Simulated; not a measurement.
Input

```yaml
crystal:
  lattice:
    - [0.0, 2.635171402, 2.635171402]
    - [2.635171402, 0.0, 2.635171402]
    - [2.635171402, 2.635171402, 0.0]
  atoms:
    - { symbol: Ru, position: [0.125, 0.125, 0.125] }
    - { symbol: Ru, position: [0.875, 0.875, 0.875] }
hamiltonian:
  xc: revpbe
  pseudopotentials:
    kind: paw
    paw:
      Ru: "pseudopotentials/Ru.paw"
basis:
  ecutwfc: 420
  fft_grid_basis: typed
kpoints:
  mp_grid: { grid: [10, 10, 10], shift: [0, 0, 0] }
magnetization:
  spin_polarized: false
scf:
  occupations: { method: fermi_dirac, width: 0.1 }
relax:
  max_steps: 60
  f_tol: 0.01
  cell: {}
```

Output

```
Engine: dft, aarch64-unknown-linux-gnu
Pseudopotentials: kind: paw
Pseudopotential: Ru, paw, valence charge 16, recommended cutoff 420 eV (normal) 
Functional definition: revPBE
  parameter kappa = 1.245
  parameter beta = 0.06672455060314922
  exchange = pbe_x(kappa = kappa, mu = beta*pi^2/3)
  correlation = pbe_c(beta = beta)
Crystal: 2 atoms, lattice volume = 36.598 Å³
Basis set: ecut = 420 eV, 725 PW (Γ), exchange–correlation on 50×50×50 points (8 copies of the dense FFT grid, shifted against one another)
Bands: 20, of which v1, the nominal top of the filled ones, is band 16 counted from 1 (15 counted from 0)
Symmetry: 48 space group operations
Space group: Fd-3m (ITA 227), of the structure as read, at distance tolerance 3.3e-5 Å
k-points: 47 of 1000
Non-local potential: Ru, projectors of the file, l = 0: 3, l = 1: 2, l = 2: 2, l = 3: 1
PAW form: soft (Blöchl's): semilocal exchange-correlation on the pseudo side does not see the compensation charge
PAW frozen core: Ru, regenerated for the run's functional, and the local potential with it (the file was generated under x = pbe(κ = 0.804, μ = 0.2195149727645171), c = pbe(β = 0.06672455060314922))
PAW one-centre angular grid: Ru, 590 points (default); XC on 64 Gauss nodes
Initial density: superposition of atomic densities (neutral atoms: chi_scale 0, normalization atom), corrected by the library's trained network
Initial wavefunctions: pseudopotential atomic-orbital guess
Functional: x = revpbe(κ = 1.245, μ = 0.2195149727645171), c = pbe(β = 0.06672455060314922)
SCF iter   1: F=—  HF=-11765.232988 eV  |F-HF|=—  |Δ(HF+E_count)|=         —  Δρ=9.84e-3  dr2=3.25e-2  ethr=1.77e-3  ⟨swp⟩=5.2  Hψ=4158  notcnv=0
SCF iter   2: F=—  HF=-11765.226826 eV  |F-HF|=—  |Δ(HF+E_count)|=   6.16e-3  Δρ=4.62e-3  dr2=7.67e-3  ethr=1.02e-4  ⟨swp⟩=1.4  Hψ=1397  notcnv=0
SCF iter   3: F=—  HF=-11765.224877 eV  |F-HF|=—  |Δ(HF+E_count)|=   1.95e-3  Δρ=7.85e-4  dr2=1.47e-4  ethr=2.40e-5  ⟨swp⟩=2.0  Hψ=1537  notcnv=0
SCF iter   4: F=—  HF=-11765.224921 eV  |F-HF|=—  |Δ(HF+E_count)|=   4.44e-5  Δρ=1.64e-4  dr2=1.18e-5  ethr=4.60e-7  ⟨swp⟩=2.1  Hψ=1452  notcnv=0
SCF iter   5: F=—  HF=-11765.224927 eV  |F-HF|=—  |Δ(HF+E_count)|=   6.09e-6  Δρ=4.67e-5  dr2=6.05e-7  ethr=3.70e-8  ⟨swp⟩=2.0  Hψ=1328  notcnv=0
SCF iter   6: F=-11765.224928 eV  HF=-11765.224928 eV  |F-HF|=4.76e-8  |Δ(HF+E_count)|=   4.21e-7  Δρ=1.35e-5  dr2=6.74e-8  ethr=3.13e-10  ⟨swp⟩=4.0  Hψ=3434  notcnv=0
SCF 1 converged in 6 iterations: F = -11765.224928 eV  dr2 = 6.74e-8
relax step   1: F+E_penalty+E_count = -11765.22492772 eV  Δ(F+E_penalty+E_count) = +0.000e0 eV  max|allowed force component| = 1.388e-17 eV/Å  Δτ_max = 0.0000 Å  P = +23.784 GPa  Ω = 36.598 Å³  (6 SCF iters, dr2 threshold 1.00e-7 eV, accepted)
...
iter 1 solved again at ethr=2.51e-7 eV; its pass at ethr=3.10e-3 eV (dr2=8.04e-5 eV) is discarded
SCF iter   1: F=—  HF=-11765.524269 eV  |F-HF|=—  |Δ(HF+E_count)|=         —  Δρ=4.96e-4  dr2=5.10e-6  ethr=2.51e-7  ⟨swp⟩=3.0  Hψ=6475  notcnv=0
SCF iter   2: F=—  HF=-11765.524766 eV  |F-HF|=—  |Δ(HF+E_count)|=   4.97e-4  Δρ=2.55e-4  dr2=1.38e-6  ethr=1.59e-8  ⟨swp⟩=1.0  Hψ=942  notcnv=0
SCF iter   3: F=—  HF=-11765.524939 eV  |F-HF|=—  |Δ(HF+E_count)|=   1.73e-4  Δρ=6.15e-6  dr2=4.47e-9  ethr=4.30e-9  ⟨swp⟩=2.0  Hψ=1699  notcnv=0
SCF iter   4: F=—  HF=-11765.524939 eV  |F-HF|=—  |Δ(HF+E_count)|=   7.42e-9  Δρ=1.30e-6  dr2=6.46e-10  ethr=1.40e-11  ⟨swp⟩=2.2  Hψ=1607  notcnv=0
SCF iter   5: F=—  HF=-11765.524939 eV  |F-HF|=—  |Δ(HF+E_count)|=  1.64e-11  Δρ=5.05e-7  dr2=1.78e-10  ethr=2.02e-12  ⟨swp⟩=1.5  Hψ=1070  notcnv=0
SCF iter   6: F=—  HF=-11765.524939 eV  |F-HF|=—  |Δ(HF+E_count)|=    0.00e0  Δρ=1.80e-7  dr2=2.28e-11  ethr=1.00e-12  ⟨swp⟩=1.0  Hψ=941  notcnv=0
SCF iter   7: F=-11765.524939 eV  HF=-11765.524939 eV  |F-HF|=1.82e-12  |Δ(HF+E_count)|=  1.82e-12  Δρ=3.84e-8  dr2=6.32e-13  ethr=1.00e-12  ⟨swp⟩=5.2  Hψ=4014  notcnv=0
SCF 5 converged in 7 iterations: F = -11765.524939 eV  dr2 = 6.32e-13
relax step   5: F+E_penalty+E_count = -11765.52493884 eV  Δ(F+E_penalty+E_count) = -1.676e-3 eV  max|allowed force component| = 1.619e-16 eV/Å  Δτ_max = 0.0000 Å  P = +0.029 GPa  Ω = 41.104 Å³  stress off target by 2.93e-2 GPa  SCF on the basis re-selected at this cell (its energy is not comparable with the rows above)  (7 SCF iters)
basis re-selected at this cell: Δ(F+E_penalty+E_count) = -1.676e-3 eV, ΔP = -0.001 GPa vs the last step (what re-selecting the basis moved, of the pressure what is left beyond the Pulay correction that the steps carried, after the strain that the cell walked since its last selection, with what the two solves' SCF thresholds leave and, on support functions, any second-order correction that the steps lacked; it is no measure of the basis error at this ecutwfc). The dense FFT grid was sized anew with the basis: this SCF ran on 27×27×27 points, the steps before it on 25×25×25, so part of this shift can come from that change (see relax.cell in the input reference). This SCF's stress stands 2.93e-2 GPa from its target on what of the cell is left free (relax.cell.stress_tol is 5.00e-2 GPa) and its largest allowed force component is 1.62e-16 eV/Å (relax.f_tol is 1.00e-2 eV/Å): within both
SCF converged after 7 iterations
Free energy (F): -11765.524939 eV
Harris-Foulkes:  -11765.524939 eV  (|F-HF|=1.82e-12)
Internal energy: -11765.463371 eV  (E = F + TS)
E sigma→0 (E₀):  -11765.494155 eV
Entropy (-TS):   -0.061568 eV (-30.784 meV/atom)
Fermi energy:    14.001199 eV
--- Per-component energies (eV) ---
  E_band       = -396.854502
  E_kinetic    = 1028.857595
  E_local      = -3898.015743  (includes V_loc(G=0)·N_el)
  E_nonlocal   = 688.961535
  E_hartree    = 1351.613090
  E_xc         = -378.358152
  E_vxc        = -474.038862  (∫ρ·V_xc dr)
  E_paw        = -6933.649603  (= ΣΔE_a)
  E_vpaw       = -445.844851  (= ΣTr[D̂ρ^β])
  E_aug_tail   = -0.000371  (compensation charges beyond the density's cutoff)
  E_ewald      = -3624.727547
  E_core_change = -0.144175  (= ΣΔE_core)
  E_smearing   = -0.061568  (= −TS)
  E_closure    = -0.000000  (closes the sum)
  Σ components = -11765.524939   (vs F -11765.524939, Δ=0.00e0)
--- Forces (eV/Å), atoms counted from 1 ---
  atom   1  Ru    -0.00000000    -0.00000000    -0.00000000
  atom   2  Ru    -0.00000000     0.00000000     0.00000000
  max |Σ_I F_I| component: 7.40e-17 eV/Å
--- Stress (GPa, compression-positive) ---
        0.029269      -0.000000      -0.000000
       -0.000000       0.029269       0.000000
       -0.000000       0.000000       0.029269
  P = ⅓ Tr σ = 0.0293 GPa (0.293 kbar)
--- Relaxed structure (4 steps of the walk, 4 accepted, 1 SCFs on fresh bases) ---
  F+E_penalty+E_count = -11765.52493884 eV   max|allowed force component| = 1.619e-16 eV/Å   (the final SCF, on the basis selected at the relaxed cell)
  cell:  # Å, volume = 41.1037 Å³
    - [2.4903630810777204e-33, 2.739158068814321, 2.739158068814321]
    - [2.739158068814321, 5.9488468484056014e-33, 2.739158068814321]
    - [2.739158068814321, 2.739158068814321, -5.73229353700755e-35]
  atoms:
    - { symbol: Ru, position: [0.12500000000000003, 0.12500000000000003, 0.12500000000000003] }
    - { symbol: Ru, position: [0.875, 0.875, 0.875] }
```

Cost: the revPBE relaxation behind this (2 atoms in its input) took 5.3 s on 2 threads of Arm Neoverse V1. The host was shared, so the time is rough. The program was a development build.
